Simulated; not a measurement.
Na3P, BiF3 type, relaxed with r2SCAN: 6 runs, each a construction of maximally localised Wannier functions. It is cubic, Fm-3m (No. 225); a = 6.916 Å in the conventional setting, 20.68 Å³ an atom. Na is surrounded by 4 Na at 2.99 Å and 4 P at 2.99 Å; Na is surrounded by 8 Na at 2.99 Å and 6 P at 3.46 Å; P is surrounded by 14 Na at 2.99–3.46 Å. All values are calculated for a non-magnetic cell, which may be hypothetical.

```yaml
crystal:
  lattice:
    - [0.00000, 3.45812, 3.45812]
    - [3.45812, 0.00000, 3.45812]
    - [3.45812, 3.45812, 0.00000]
  atoms:
    - { symbol: Na, position: [0.25000, 0.25000, 0.25000] }
    - { symbol: Na, position: [0.75000, 0.75000, 0.75000] }
    - { symbol: Na, position: [0.50000, 0.50000, 0.50000] }
    - { symbol: P, position: [0.00000, 0.00000, 0.00000] }
```

Windows count from the top of the filled bands; a dash means that no such window was set (without an outer window there is no disentanglement). Rows marked drawn have settings drawn at random (some not listed).

```
functional  SCF mesh  trial orbitals  functions   mesh  window (eV)  frozen (eV)  settings  Ω total (Å²)  Ω invariant (Å²)  largest spread (Å²)  least projectability  interpolation miss of the model's filled bands (eV, to the nearest computed level)
       PBE     6×6×6        P s, P p          4  4×4×4            –            –    chosen          9.23              7.67                 2.31                  0.84                                                                               0.234
       PBE     6×6×6             P p          3  4×4×4            –            –    chosen          9.09              8.91                 3.03                  0.81                                                                               0.231
    r2SCAN     6×6×6        P s, P p          4  4×4×4            –            –    chosen          8.79              7.27                 2.20                  0.86                                                                               0.155
     HSE06     4×4×4        P s, P p          4  4×4×4            –            –    chosen          8.89              7.36                 2.22                  0.86                                                                                   –
```

Q: Estimate from these rows what the further settings give.
```json
{"functional": "PBE", "SCF mesh": "6×6×6", "trial orbitals": "P s, P p", "functions": "4", "mesh": "6×6×6", "window (eV)": "–", "frozen (eV)": "–", "settings": "chosen"}
{"functional": "PBE", "SCF mesh": "6×6×6", "trial orbitals": "P p (loose tolerance)", "functions": "3", "mesh": "4×4×4", "window (eV)": "–", "frozen (eV)": "–", "settings": "drawn"}
```

A:
```json
{"functional": "PBE", "SCF mesh": "6×6×6", "trial orbitals": "P s, P p", "functions": "4", "mesh": "6×6×6", "window (eV)": "–", "frozen (eV)": "–", "settings": "chosen", "Ω total (Å²)": "10.19", "Ω invariant (Å²)": "8.57", "largest spread (Å²)": "2.55", "least projectability": "0.79", "interpolation miss of the model's filled bands (eV, to the nearest computed level)": "0.100"}
{"functional": "PBE", "SCF mesh": "6×6×6", "trial orbitals": "P p (loose tolerance)", "functions": "3", "mesh": "4×4×4", "window (eV)": "–", "frozen (eV)": "–", "settings": "drawn", "Ω total (Å²)": "9.09", "Ω invariant (Å²)": "8.91", "largest spread (Å²)": "3.03", "least projectability": "0.81", "interpolation miss of the model's filled bands (eV, to the nearest computed level)": "0.231"}
```

A dash in the last column means that the miss wasn't evaluated.

For P s, P p with PBE the spread goes 9.23 Å² (4×4×4), 10.19 Å² (6×6×6): finite differences on a coarse mesh understate it.

Timing: 6 timed runs behind this (inputs of 4 atoms) took 1.6 to 33 s of wall time each (median 1.9 s), on 4 threads of Arm Neoverse V1. Launch command: `dft run input.yaml --threads 4 --pin off --max-ram 3686MiB --backend cpu --events-out ev --progress --plain --runs-dir out`. The hosts were shared with other jobs. The program was a development build.
